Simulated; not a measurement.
## Sn$_{3}$GeO$_{8}$ (R-3) at 3 levels of theory

One geometry, relaxed with PBE; plane waves with PAW potentials, scalar-relativistic. No spin polarisation. Gaps are the least over mesh and band path; pressure is positive in compression.

```cif
data_structure
_symmetry_space_group_name_H-M 'R-3:H'
_symmetry_Int_Tables_number 148
_cell_length_a 7.0964
_cell_length_b 7.0964
_cell_length_c 8.9640
_cell_angle_alpha 90.000
_cell_angle_beta 90.000
_cell_angle_gamma 120.000
_cell_volume 390.94
loop_
_atom_site_label
_atom_site_type_symbol
_atom_site_symmetry_multiplicity
_atom_site_Wyckoff_symbol
_atom_site_fract_x
_atom_site_fract_y
_atom_site_fract_z
_atom_site_occupancy
Sn1 Sn 9 d 0.33333 0.16667 0.16667 1
Ge1 Ge 3 b 0.33333 0.66667 0.16667 1
O1 O 18 f 0.54103 0.61493 0.27666 1
O2 O 6 c 0.33333 0.66667 0.81505 1
```

```
level  cutoff (eV)  k mesh  gap (eV)  pressure (GPa)
  PBE          420   6×6×6      0.60             0.0
```

Problem. What comes out on the same cell with r2SCAN, PBEsol?

Solution.
```json
{"level": "r2SCAN", "cutoff (eV)": "500", "k mesh": "6×6×6", "gap (eV)": "1.14", "pressure (GPa)": "-9.1"}
{"level": "PBEsol", "cutoff (eV)": "420", "k mesh": "6×6×6", "gap (eV)": "0.54", "pressure (GPa)": "-6.9"}
```

The cell was found from a structure generator's guess, not taken from experiment.

Wall times with 12 atoms in the input, where recorded: PBE cell relaxation, 54 s; PBEsol single point, 1.9 min; PBE single point, 2.3 min; r2SCAN single point, 2.7 min. They ran on one thread of Arm Neoverse V2 or Intel Xeon at 2.7 GHz. The times give a sense of scale, and aren't a controlled comparison. The hosts were shared with other jobs. The program was a development build.
